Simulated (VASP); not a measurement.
Input of a VASP 6.6.1 run:

Contents of INCAR:

```
ALGO = Normal
DIPOL = 0.5 0.5 0.514
EDIFF = 1E-6
ENCUT = 520
GGA = PS
IDIPOL = 3
ISIF = 2
ISMEAR = 0
IVDW = 12
LASPH = True
LCHARG = False
LDIPOL = True
LREAL = False
LWAVE = False
NBANDS = 30
NELM = 100
PREC = Accurate
SIGMA = 0.04
```

The input KPOINTS:

```
k-points
0
Gamma
  12 12 1
```

The input POSCAR:

```
GaWS2N
1.0
    3.1512655721      0.0000000000      0.0000000000
   -1.5756327861      2.7290760395      0.0000000000
    0.0000000000      0.0000000000     21.3400000000
S W Ga N
2 1 1 1
Direct
    0.6666666667      0.3333333333      0.3483206546
    0.6666666667      0.3333333333      0.4946859923
    0.3333333333      0.6666666667      0.4215109443
    0.3333333333      0.6666666667      0.6532612973
    0.6666666667      0.3333333333      0.6543860600
```

Potentials or basis: VASP PAW PBE potentials, release 64 (S, W_sv, Ga_d, N).

Launch:

```console
$ cat potpaw_PBE.64/S/POTCAR potpaw_PBE.64/W_sv/POTCAR potpaw_PBE.64/Ga_d/POTCAR potpaw_PBE.64/N/POTCAR > POTCAR
$ mpirun -np 1 vasp_std > vasp.out
```

Task: Predict the band gap on the k mesh.

Result: 1.76 eV, direct.

Task: Estimate the largest force.

Result: 0.027 eV/Å.

Task: What does it give for the dispersion energy per atom?

Result: -0.227 eV.

Forces on the atoms (eV/Å):
```
S    0.000  0.000 -0.027
S    0.000  0.000  0.025
W    0.000  0.000  0.000
Ga   0.000  0.000  0.004
N    0.000  0.000 -0.002
```

Caveat: the PAW data sets were made with another functional, which shifts forces and pressure a little; spin-orbit coupling is left out, which moves the levels of the heavy elements.

The PBEsol+D3(BJ) single point behind this (5 atoms in its input) took 2.2 min (wall time) on one MPI rank of Intel Xeon 6975P-C (Granite Rapids). The host was shared with other jobs, which can slow a run.
